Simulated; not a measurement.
# C: LDA, GGA and meta-GGA on one cell

How much do pressure and electronic structure of C hang on the functional? The cell is held and solved under LDA, PBEsol, r²SCAN. Some runs scale the volume too.

Program: an electronic-structure code. Level of theory: DFT, scalar-relativistic, functionals as named in each step. These are calculated values, not measurements.

1 further run of the same task is left out (set aside as unsound or not needed).

## 1. The system as given

The structure is cubic, space group Fd-3m (No. 227). Conventional cell: a = 3.572 Å, b = 3.572 Å, c = 3.572 Å, α = 90.00°, β = 90.00°, γ = 90.00°. Around C (site symmetry -43m) lie 4 C at 1.55 Å.

Structure file:

```cif
data_structure
_symmetry_space_group_name_H-M 'Fd-3m:1'
_symmetry_Int_Tables_number 227
_cell_length_a 3.5716
_cell_length_b 3.5716
_cell_length_c 3.5716
_cell_angle_alpha 90.000
_cell_angle_beta 90.000
_cell_angle_gamma 90.000
_cell_volume 45.56
loop_
_atom_site_label
_atom_site_type_symbol
_atom_site_symmetry_multiplicity
_atom_site_Wyckoff_symbol
_atom_site_fract_x
_atom_site_fract_y
_atom_site_fract_z
_atom_site_occupancy
C1 C 8 b 0.00000 0.00000 0.50000 1
```

The file gives the conventional cell by its symmetry; the runs use the cell typed in the input.

Atoms are numbered in the order of the input: C1, C2.

## 2. LDA, LAPW

Contents of input.yaml:

```yaml
crystal:
  lattice:
    - [0.0, 1.78578357, 1.78578357]
    - [1.78578357, 0.0, 1.78578357]
    - [1.78578357, 1.78578357, 0.0]
  atoms:
    - { symbol: C, position: [0.0, 0.0, 0.0] }
    - { symbol: C, position: [0.25, 0.25, 0.25] }
kpoints:
  mp_grid: { grid: [13, 13, 13] }
  band_path:
    path:
      - [0.0, 0.0, 0.0]
      - [0.5, 0.0, 0.5]
      - [0.625, 0.25, 0.625]
      - [0.375, 0.375, 0.75]
      - [0.0, 0.0, 0.0]
      - [0.5, 0.5, 0.5]
      - [0.5, 0.25, 0.75]
      - [0.5, 0.0, 0.5]
    npoints: 5
scf:
  occupations: { method: fermi_dirac, width: 0.05 }
hamiltonian:
  xc: lda
  pseudopotentials: { kind: all_electron, lapw: { basis_error: 0.0005 } }
output:
  forces: true
  stress: true
  eigenvalues: true
```

Standard output, shortened:

```text
LAPW: plane waves up to 11.358 Å⁻¹, error target 5.0e-4 eV per atom; small_component_spin mean_spin; C in spheres of 0.773 Å, 6 of its electrons in bands, Dirac shells []
[...]
Pseudopotentials: kind: all_electron
Pseudopotential: C, LAPW, valence charge 6, Koelling and Harmon's equation, gaussian nucleus
Functional definition: SPW92
[...]
Crystal: 2 atoms, lattice volume = 11.390 Å³
Basis set: ecut = 491.5004414038649 eV, 283 PW (Γ), exchange–correlation at level 2
Bands: 10, of which v1, the nominal top of the filled ones, is band 6 counted from 1 (5 counted from 0)
Symmetry: 48 space group operations
Space group: Fd-3m (ITA 227), of the structure as read, at distance tolerance 2.2e-5 Å
k-points: 84 of 2197
[...]
SCF iter   1: F=—  HF=-2058.652693 eV  |F-HF|=—  |Δ(HF+E_count)|=         —  Δρ=1.37e-1  dr2=1.55e0  ethr=1.29e-2  ⟨swp⟩=2.0  Hψ=6206  notcnv=0
[...]
SCF iter   5: F=-2057.895597 eV  HF=-2057.895597 eV  |F-HF|=7.86e-10  |Δ(HF+E_count)|=   3.03e-7  Δρ=1.67e-5  dr2=1.10e-8  ethr=2.33e-8  ⟨swp⟩=2.1  Hψ=1855  notcnv=0
[...]
NSCF: frozen V_eff on 36 k-points
SCF converged after 5 iterations
Free energy (F): -2057.895597 eV
[...]
E sigma→0 (E₀):  -2057.895597 eV
Fermi energy:    15.331242 eV
[...]
--- Forces (eV/Å), atoms counted from 1 ---
  atom   1  C     -0.00000000     0.00000000     0.00000000
  atom   2  C     -0.00000000    -0.00000000     0.00000000
[...]
--- Stress (GPa, compression-positive) ---
      -14.671286       0.000000       0.000000
        0.000000     -14.671286       0.000000
        0.000000       0.000000     -14.671286
  P = ⅓ Tr σ = -14.6713 GPa (-146.713 kbar)
--- Band table (eV; the first three rows and the last of 84) ---
  k-point 0: bands = ["-249.6141", "-249.6017", "-7.9609", "13.3010", "13.3010", "13.3010", "18.8358", "18.8358", "18.8358", "26.7479"]
[...]
```

It took 5.5 s on 1 thread, shared host.

In short: pressure -14.67 GPa; gap 4.10 eV.

## 3. LDA, PAW

input.yaml: that of step 2 with these lines changed.

```diff
@@ -25,3 +25,3 @@
   xc: lda
-  pseudopotentials: { kind: all_electron, lapw: { basis_error: 0.0005 } }
+  pseudopotentials: { kind: paw }
 output:
@@ -30 +30,2 @@
   eigenvalues: true
+  efg: { contact_densities: true }
```

Standard output:

```text
Engine: dft
Pseudopotentials: kind: paw
Pseudopotential: C, paw, valence charge 4, recommended cutoff 420 eV (normal)
[... 1 set-up line as earlier in the session ...]
  exchange = slater_x
  correlation = pw_c
Crystal: 2 atoms, lattice volume = 11.390 Å³
Basis set: ecut = 420 eV, 229 PW (Γ)
Bands: 8, of which v1, the nominal top of the filled ones, is band 4 counted from 1 (3 counted from 0)
[... 2 set-up lines as earlier in the session ...]
k-points: 84 of 2197
Non-local potential: C, projectors of the file, l = 0: 2, l = 1: 2, l = 2: 1
PAW form: soft (Blöchl's): semilocal exchange-correlation on the pseudo side does not see the compensation charge
PAW frozen core: C, regenerated for the run's functional, and the local potential with it (the file was generated under x = pbe(κ = 0.804, μ = 0.2195149727645171), c = pbe(β = 0.06672455060314922))
PAW one-centre angular grid: C, 110 points (default); XC on 64 Gauss nodes
Initial density: superposition of atomic densities (neutral atoms: chi_scale 0, normalization atom), corrected by the library's trained network
Initial wavefunctions: pseudopotential atomic-orbital guess
Functional: x = slater, c = lda
SCF iter   1: F=—  HF=-485.967979 eV  |F-HF|=—  |Δ(HF+E_count)|=         —  Δρ=7.08e-3  dr2=1.96e-3  ethr=1.77e-3  ⟨swp⟩=4.7  Hψ=4346  notcnv=0
preconditioner: auto → none  [insulator: Δε(μ)=4.100 eV  Ē_g=19.421 eV  σ=0.050 eV  W_gap=1.00  n_scr=0 (ndim 8)  ℏωp=31.1 eV  f_vac=0.000  D(μ)=0.00/eV (n_scr^D=0)  ε∞_Penn≈3.6]
SCF iter   2: F=—  HF=-485.967471 eV  |F-HF|=—  |Δ(HF+E_count)|=   5.08e-4  Δρ=3.33e-3  dr2=4.35e-4  ethr=2.45e-5  ⟨swp⟩=1.0  Hψ=1355  notcnv=0
SCF iter   3: F=—  HF=-485.967351 eV  |F-HF|=—  |Δ(HF+E_count)|=   1.20e-4  Δρ=1.06e-4  dr2=1.18e-6  ethr=5.44e-6  ⟨swp⟩=1.0  Hψ=672  notcnv=0
SCF iter   4: F=—  HF=-485.967351 eV  |F-HF|=—  |Δ(HF+E_count)|=   5.62e-7  Δρ=3.09e-5  dr2=7.39e-8  ethr=1.48e-8  ⟨swp⟩=2.2  Hψ=1023  notcnv=0
iter 5 did not close the SCF: its close was put off for the readings that it lacked (scf_convergence_deferred on its scf_iter line)
SCF iter   5: F=-485.967351 eV  HF=-485.967351 eV  |F-HF|=9.07e-10  |Δ(HF+E_count)|=   1.91e-8  Δρ=4.04e-6  dr2=1.44e-9  ethr=9.23e-10  ⟨swp⟩=2.2  Hψ=985  notcnv=0
SCF iter   6: F=-485.967351 eV  HF=-485.967351 eV  |F-HF|=3.58e-12  |Δ(HF+E_count)|=  6.47e-10  Δρ=6.06e-7  dr2=1.20e-11  ethr=1.80e-11  ⟨swp⟩=1.2  Hψ=2109  notcnv=0
SCF 1 converged in 6 iterations: F = -485.967351 eV  dr2 = 1.20e-11
NSCF: frozen V_eff on 36 k-points
SCF converged after 6 iterations
Free energy (F): -485.967351 eV
Harris-Foulkes:  -485.967351 eV  (|F-HF|=3.58e-12)
Internal energy: -485.967351 eV  (E = F + TS)
E sigma→0 (E₀):  -485.967351 eV
Fermi energy:    15.019450 eV
--- Per-component energies (eV) ---
  E_band       = 32.839121
  E_kinetic    = 184.153755
  E_local      = -124.623010  (includes V_loc(G=0)·N_el)
  E_nonlocal   = 55.321564
  E_hartree    = 26.613173
  E_xc         = -96.592312
  E_vxc        = -120.228648  (∫ρ·V_xc dr)
  E_paw        = -183.475129  (= ΣΔE_a)
  E_vpaw       = -15.010890  (= ΣTr[D̂ρ^β])
  E_aug_tail   = 0.000022  (compensation charges beyond the density's cutoff)
  E_ewald      = -347.491077
  E_core_change = 0.125665  (= ΣΔE_core)
  E_smearing   = -0.000000  (= −TS)
  E_closure    = 0.000000  (closes the sum)
  Σ components = -485.967351   (vs F -485.967351, Δ=0.00e0)
--- Forces (eV/Å), atoms counted from 1 ---
  atom   1  C     -0.00000000     0.00000000     0.00000000
  atom   2  C     -0.00000000    -0.00000000     0.00000000
  max |Σ_I F_I| component: 2.41e-16 eV/Å
--- Stress (GPa, compression-positive) ---
      -14.783644       0.000000       0.000000
        0.000000     -14.783644      -0.000000
        0.000000       0.000000     -14.783644
  P = ⅓ Tr σ = -14.7836 GPa (-147.836 kbar)
--- PAW observables at the nuclei: V_zz in 10²¹ V/m², potentials from the cell's mean, atoms counted from 1 ---
  atom   1  C  V_zz =    -0.000000   η = 0.0000   by run symmetry: forbidden
            electrostatic potential = -419.123909 V   contact ρ = 849.726268 e/Å³
  atom   2  C  V_zz =    -0.000000   η = 0.0000   by run symmetry: forbidden
            electrostatic potential = -419.123909 V   contact ρ = 849.726268 e/Å³
--- Band table (eV; the first three rows and the last of 84) ---
  k-point 0: bands = ["-8.2840", "12.9896", "12.9896", "12.9896", "18.5174", "18.5174", "18.5174", "26.3949"]
  k-point 1: bands = ["-8.1208", "11.9372", "12.7110", "12.7110", "18.8791", "18.8791", "19.1453", "26.5115"]
  k-point 2: bands = ["-7.6327", "9.6958", "12.0844", "12.0844", "19.6970", "19.6970", "20.1824", "26.8493"]
  k-point 83: bands = ["0.4194", "1.8578", "4.3418", "5.3195", "22.9905", "23.1247", "25.0352", "26.2499"]
```

It took 1.4 s on 1 thread, shared host.

This run gives: pressure -14.78 GPa; gap 4.10 eV.

## 4. PBEsol, LAPW

input.yaml: that of step 3 with these lines changed.

```diff
@@ -24,4 +24,4 @@
 hamiltonian:
-  xc: lda
-  pseudopotentials: { kind: paw }
+  xc: pbesol
+  pseudopotentials: { kind: all_electron, lapw: { basis_error: 0.0005 } }
 output:
@@ -30,2 +30 @@
   eigenvalues: true
-  efg: { contact_densities: true }
```

Standard output, shortened:

```text
LAPW: plane waves up to 11.323 Å⁻¹, error target 5.0e-4 eV per atom; small_component_spin mean_spin; C in spheres of 0.773 Å, 6 of its electrons in bands, Dirac shells []
[...]
[... 2 set-up lines as earlier in the session ...]
Functional definition: PBEsol
[...]
Crystal: 2 atoms, lattice volume = 11.390 Å³
Basis set: ecut = 488.4423927457108 eV, 283 PW (Γ), exchange–correlation at level 2
Bands: 10, of which v1, the nominal top of the filled ones, is band 6 counted from 1 (5 counted from 0)
[... 2 set-up lines as earlier in the session ...]
k-points: 84 of 2197
[...]
SCF iter   1: F=—  HF=-2065.870650 eV  |F-HF|=—  |Δ(HF+E_count)|=         —  Δρ=1.34e-1  dr2=1.47e0  ethr=1.22e-2  ⟨swp⟩=2.0  Hψ=6206  notcnv=0
[...]
the basis was enlarged: its passes take 28.2 KiB over the memory plan, 1 of 1 planned eigensolver slots
SCF iter   5: F=-2065.194410 eV  HF=-2065.194410 eV  |F-HF|=1.85e-8  |Δ(HF+E_count)|=   2.18e-6  Δρ=2.16e-5  dr2=1.55e-8  ethr=1.40e-8  ⟨swp⟩=3.0  Hψ=2049  notcnv=0
[...]
NSCF: frozen V_eff on 36 k-points
SCF converged after 5 iterations
Free energy (F): -2065.194410 eV
[...]
E sigma→0 (E₀):  -2065.194410 eV
Fermi energy:    15.511485 eV
[...]
--- Forces (eV/Å), atoms counted from 1 ---
  atom   1  C      0.00000000     0.00000000    -0.00000000
  atom   2  C      0.00000000    -0.00000000    -0.00000000
[...]
--- Stress (GPa, compression-positive) ---
       -6.521132       0.000000      -0.000000
        0.000000      -6.521132       0.000000
       -0.000000       0.000000      -6.521132
  P = ⅓ Tr σ = -6.5211 GPa (-65.211 kbar)
--- Band table (eV; the first three rows and the last of 84) ---
  k-point 0: bands = ["-250.9176", "-250.9057", "-7.9304", "13.5279", "13.5279", "13.5279", "19.0620", "19.0620", "19.0620", "26.7999"]
[...]
```

Wall time 5.6 s (1 thread, shared host).

Read from it: pressure -6.52 GPa; gap 4.01 eV.

## 5. PBEsol, PAW

input.yaml: that of step 4 with these lines changed.

```diff
@@ -25,3 +25,3 @@
   xc: pbesol
-  pseudopotentials: { kind: all_electron, lapw: { basis_error: 0.0005 } }
+  pseudopotentials: { kind: paw }
 output:
@@ -30 +30,2 @@
   eigenvalues: true
+  efg: { contact_densities: true }
```

Standard output, shortened:

```text
[...]
[... 3 set-up lines as earlier in the session ...]
[...]
Crystal: 2 atoms, lattice volume = 11.390 Å³
Basis set: ecut = 420 eV, 229 PW (Γ), exchange–correlation on 36×36×36 points (8 copies of the dense FFT grid, shifted against one another)
Bands: 8, of which v1, the nominal top of the filled ones, is band 4 counted from 1 (3 counted from 0)
[... 2 set-up lines as earlier in the session ...]
k-points: 84 of 2197
[...]
SCF iter   1: F=—  HF=-493.333115 eV  |F-HF|=—  |Δ(HF+E_count)|=         —  Δρ=5.18e-3  dr2=2.53e-3  ethr=1.77e-3  ⟨swp⟩=4.7  Hψ=4346  notcnv=0
[...]
E sigma→0 (E₀):  -493.332400 eV
Fermi energy:    15.200763 eV
[...]
--- Forces (eV/Å), atoms counted from 1 ---
  atom   1  C      0.00000000     0.00000000    -0.00000000
  atom   2  C      0.00000000     0.00000000     0.00000000
[...]
--- Stress (GPa, compression-positive) ---
       -6.546341       0.000000       0.000000
       -0.000000      -6.546341       0.000000
        0.000000      -0.000000      -6.546341
  P = ⅓ Tr σ = -6.5463 GPa (-65.463 kbar)
--- PAW observables at the nuclei: V_zz in 10²¹ V/m², potentials from the cell's mean, atoms counted from 1 ---
  atom   1  C  V_zz =    +0.000000   η = 0.0000   by run symmetry: forbidden
            electrostatic potential = -418.893673 V   contact ρ = 859.142607 e/Å³
  atom   2  C  V_zz =    +0.000000   η = 0.0000   by run symmetry: forbidden
            electrostatic potential = -418.893673 V   contact ρ = 859.142607 e/Å³
--- Band table (eV; the first three rows and the last of 84) ---
  k-point 0: bands = ["-8.2503", "13.2172", "13.2172", "13.2172", "18.7460", "18.7460", "18.7460", "26.4377"]
[...]
```

Run time: 1.5 s. Hardware: 1 thread, shared host.

Read from it: pressure -6.55 GPa; gap 4.01 eV.

(Continued in part 2 of 2.)
